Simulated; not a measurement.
These are results of DFT PBE, scalar-relativistic, plane waves, PAW, not measurements. Each cell gets a short relaxation within its symmetry: 420 eV, a coarse mesh through Γ, smearing of 0.15 eV, at most 16 steps to 0.08 eV/Å and 0.8 GPa. Magnetic atoms start with parallel moments. Energies are free energies per atom, good to about 0.1 eV/atom between metallic cells, end volumes are rough, and groups of ends are read at 0.1 Å.

Two trial cells of CsMnI₃, not yet relaxed:

A.

```xyz
5
Lattice="4.8466 2.7982 2.7124 -4.8466 2.7982 2.7124 0.0000 -5.5964 2.7124" Properties=species:S:1:pos:R:3 pbc="T T T"
Cs    0.0000    0.0000    0.0000
Mn    0.0000    0.0000    4.0687
I     2.4233   -1.3991    2.7124
I     0.0000    2.7982    2.7124
I    -2.4233   -1.3991    2.7124
```

B.

```xyz
5
Lattice="5.9440 0.0000 0.0000 -2.9720 5.1476 0.0000 0.0000 0.0000 6.6394" Properties=species:S:1:pos:R:3 pbc="T T T"
Cs    0.0000    0.0000    3.3197
Mn    0.0000    0.0000    0.0000
I     3.0717    0.0000    0.0000
I    -1.5358    2.6602    0.0000
I     1.4361    2.4875    0.0000
```

Problem. Compare their energies before and after the relaxation.

Solution. As given, A is lower by 1.18 eV/atom. Relaxed, A is lower by 0.17 eV/atom, so the order holds. A goes from R-3m at 44.1 Å³/atom to R-3m at 40.8 Å³/atom and gains 0.22 eV/atom. B goes from P-62m at 40.6 Å³/atom to P-62m at 74.4 Å³/atom and gains 1.23 eV/atom. The closest pair in A goes from Mn–I at 3.11 Å to Mn–I at 2.94 Å. The closest pair in B goes from Mn–I at 2.87 Å to Mn–I at 2.58 Å. At the end: counting I atoms around Cs and Mn (those within 1.25 times the shortest such distance or 1.15 times the sum of covalent radii, 1.27 where that leaves under three), A has Cs 12, Mn 6 and B has Cs 6, Mn 3.

Weakly bound directions are ill-defined at this level, which has no dispersion term (P-62m), and this can change margins and order among such cells. These runs have no spin–orbit coupling, which can matter for I. No Hubbard U is applied to the 3d shell of Mn. Other magnetic orders may lie lower.

Of two of the runs behind this (PBE cell relaxation; inputs of 5 atoms), the shorter needed 46 s of wall time and the longer 3.5 min, on one thread of Arm Neoverse V2. Launch command: `dft run input.yaml --threads 1 --pin off --max-ram 2560MiB --backend cpu --events-out ev --progress --plain --runs-dir out`. The hosts were shared with other jobs. The program was a development build.
